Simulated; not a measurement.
Computed with DFT PBE, scalar-relativistic, plane waves, PAW. All cells share a 420 eV cutoff and Γ-centred k meshes spaced at most about 0.3 Å⁻¹ (about 0.25 or finer for metals, 2π included). No spin polarisation.

All energies are static (0 K, no zero-point motion).

Two relaxed structures of Zn₃CdTe₄:

A. Space group Cmmm (No. 65), orthorhombic, a = 8.303 Å, b = 11.740 Å, c = 4.140 Å. Zn on a site of symmetry 2/m is surrounded by 6 Te at 2.93–2.94 Å; Zn on a site of symmetry mmm is surrounded by 6 Te at 2.86–2.87 Å; Cd has 6 Te at 3.00–3.01 Å; Te on a site of symmetry 2mm has 4 Zn at 2.87–2.94 Å and 2 Cd at 3.00 Å; around Te on a site of symmetry m2m lie 5 Zn at 2.86–2.93 Å and 1 Cd at 3.01 Å.

B. Space group P-4m2 (No. 115), tetragonal, a = 4.441 Å, c = 12.615 Å. Zn on a site of symmetry 2mm is surrounded by 4 Te at 2.68–2.69 Å; Zn on a site of symmetry -4m2 has 4 Te at 2.69 Å; around Cd lie 4 Te at 2.84 Å; around Te on its first site lie 4 Zn at 2.69 Å; Te on its second site is surrounded by 2 Zn at 2.68 Å and 2 Cd at 2.84 Å.

Question: Which is lower in energy, and by how much?

Answer: B is lower, by 271 meV/atom. A has Zn and Cd ordered on rock salt sites, space group Cmmm (No. 65), 25.2 Å³/atom and no gap on its mesh; B has Zn and Cd ordered on zinc blende sites, space group P-4m2 (No. 115), 31.1 Å³/atom and a gap of 0.88 eV. Counting Te atoms around Cd and Zn (those within 1.25 times the shortest such distance or 1.15 times the sum of covalent radii), A has Zn 6, Cd 6 and B has Zn 4, Cd 4. The lower one is the more open, so pressure narrows the difference. Both come from invented guesses.

These runs have no spin–orbit coupling, which can matter for Te. Kohn–Sham gaps at this level usually fall short of measured ones. The missing spin–orbit coupling can work the other way here. Cells relaxed within their symmetry can be saddle points.

The preference for the tetrahedral structure B, by 271 meV/atom, fits the zinc blende structures that ZnTe and CdTe adopt at ambient pressure. Zn and Cd differ only modestly from Te in electronegativity, so directional sp³ bonding outweighs the electrostatic gain of sixfold coordination. Eight valence electrons per cation–anion pair fill the bonding states of the tetrahedral network and leave a gap to the antibonding ones. In A the same electrons are spread over six longer contacts, with Zn–Te growing from 2.68–2.69 to 2.86–2.94 Å, even though the atoms pack more densely. The missing gap there probably reflects overlap between Te p states, pushed up by the cation d shells away from the zone centre, and the cation s band.

Within B, Zn–Te and Cd–Te keep clearly different lengths, which suggests that bond angles absorb much of the size mismatch. The comparison doesn't show whether this cation order would survive against separation into ZnTe and CdTe or against a disordered alloy.
